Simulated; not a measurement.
Input

```yaml
crystal:
  lattice:
    - [6.0206180389, 0.0, 0.0]
    - [-3.0103090195, 5.2140081682, 0.0]
    - [0.0, 0.0, 3.5916107342]
  atoms:
    - { symbol: Ca, position: [1.0, 1.0, 1.0] }
    - { symbol: Ca, position: [0.3333333333, 0.6666666667, 0.5] }
    - { symbol: Ca, position: [0.6666666667, 0.3333333333, 0.5] }
hamiltonian:
  xc: pbe
  pseudopotentials:
    kind: paw
    paw:
      Ca: "pseudopotentials/Ca.paw"
basis:
  ecutwfc: 420
  fft_grid_basis: typed
kpoints:
  mp_grid: { grid: [7, 7, 10], shift: [0, 0, 0] }
magnetization:
  spin_polarized: false
scf:
  occupations: { method: fermi_dirac, width: 0.1 }
  lower_state_search: "off"
output:
  stress: true
```

and its output:

```
Engine: dft, x86_64-unknown-linux-gnu
Pseudopotentials: kind: paw
Pseudopotential: Ca, paw, valence charge 10, recommended cutoff 420 eV (normal) 
Functional definition: PBE
  parameter kappa = 0.804
  parameter beta = 0.06672455060314922
  exchange = pbe_x(kappa = kappa, mu = beta*pi^2/3)
  correlation = pbe_c(beta = beta)
Crystal: 3 atoms, lattice volume = 112.746 Å³
Basis set: ecut = 420 eV, 2179 PW (Γ)
Bands: 19, of which v1, the nominal top of the filled ones, is band 15 counted from 1 (14 counted from 0)
Symmetry: 24 space group operations
Space group: P6/mmm (ITA 191), of the structure as read, at distance tolerance 4.8e-5 Å
k-points: 48 of 490
Non-local potential: Ca, projectors of the file, l = 0: 3, l = 1: 2, l = 2: 2
PAW form: soft (Blöchl's): semilocal exchange-correlation on the pseudo side does not see the compensation charge
PAW one-centre angular grid: Ca, 110 points (default); XC on 64 Gauss nodes
Initial density: superposition of atomic densities (neutral atoms: chi_scale 0, normalization atom), corrected by the library's trained network
Initial wavefunctions: pseudopotential atomic-orbital guess
Functional: x = pbe(κ = 0.804, μ = 0.2195149727645171), c = pbe(β = 0.06672455060314922)
SCF iter   1: F=—  HF=-5450.381823 eV  |F-HF|=—  |Δ(HF+E_count)|=         —  Δρ=9.81e-4  dr2=1.34e-3  ethr=1.77e-3  ⟨swp⟩=6.5  Hψ=4681  notcnv=0
SCF iter   2: F=—  HF=-5450.383125 eV  |F-HF|=—  |Δ(HF+E_count)|=   1.30e-3  Δρ=5.58e-4  dr2=4.66e-4  ethr=4.47e-6  ⟨swp⟩=3.0  Hψ=2213  notcnv=0
SCF iter   3: F=—  HF=-5450.383261 eV  |F-HF|=—  |Δ(HF+E_count)|=   1.36e-4  Δρ=1.37e-4  dr2=4.27e-5  ethr=1.55e-6  ⟨swp⟩=2.4  Hψ=1487  notcnv=0
SCF iter   4: F=—  HF=-5450.383251 eV  |F-HF|=—  |Δ(HF+E_count)|=   9.46e-6  Δρ=4.59e-5  dr2=3.26e-6  ethr=1.42e-7  ⟨swp⟩=2.2  Hψ=1228  notcnv=0
SCF iter   5: F=—  HF=-5450.383251 eV  |F-HF|=—  |Δ(HF+E_count)|=   2.41e-8  Δρ=1.49e-5  dr2=4.25e-7  ethr=1.09e-8  ⟨swp⟩=2.4  Hψ=1365  notcnv=0
SCF iter   6: F=-5450.383251 eV  HF=-5450.383251 eV  |F-HF|=6.59e-9  |Δ(HF+E_count)|=   4.35e-8  Δρ=3.59e-6  dr2=2.56e-8  ethr=3.33e-10  ⟨swp⟩=4.4  Hψ=3098  notcnv=0
SCF 1 converged in 6 iterations: F = -5450.383251 eV  dr2 = 2.56e-8
SCF converged after 6 iterations
Free energy (F): -5450.383251 eV
Harris-Foulkes:  -5450.383251 eV  (|F-HF|=6.59e-9)
Internal energy: -5450.226810 eV  (E = F + TS)
E sigma→0 (E₀):  -5450.305031 eV
Entropy (-TS):   -0.156441 eV (-52.147 meV/atom)
Fermi energy:    5.819398 eV
--- Per-component energies (eV) ---
  E_band       = -494.179895
  E_kinetic    = 830.777610
  E_local      = -2444.914159  (includes V_loc(G=0)·N_el)
  E_nonlocal   = 191.601570
  E_hartree    = 816.116482
  E_xc         = -409.219011
  E_vxc        = -510.221726  (∫ρ·V_xc dr)
  E_paw        = -2574.970362  (= ΣΔE_a)
  E_vpaw       = -193.661760  (= ΣTr[D̂ρ^β])
  E_aug_tail   = -0.000019  (compensation charges beyond the density's cutoff)
  E_ewald      = -1859.618922
  E_smearing   = -0.156441  (= −TS)
  E_closure    = -0.000000  (closes the sum)
  Σ components = -5450.383251   (vs F -5450.383251, Δ=0.00e0)
--- Stress (GPa, compression-positive) ---
        2.687272      -0.000000       0.000000
       -0.000000       2.687272       0.000000
        0.000000       0.000000       2.510078
  P = ⅓ Tr σ = 2.6282 GPa (26.282 kbar)
```

Command:

```sh
dft run input.yaml --threads 1 --pin off --max-ram 3584MiB --backend cpu --events-out ev --progress --plain --runs-dir out
```

On 1 thread of Intel(R) Xeon(R) Platinum 8259CL CPU @ 2.50GHz (Skylake/Cascade Lake) (shared host) this took about 7.3 s of wall time and 7.4 s of CPU time.
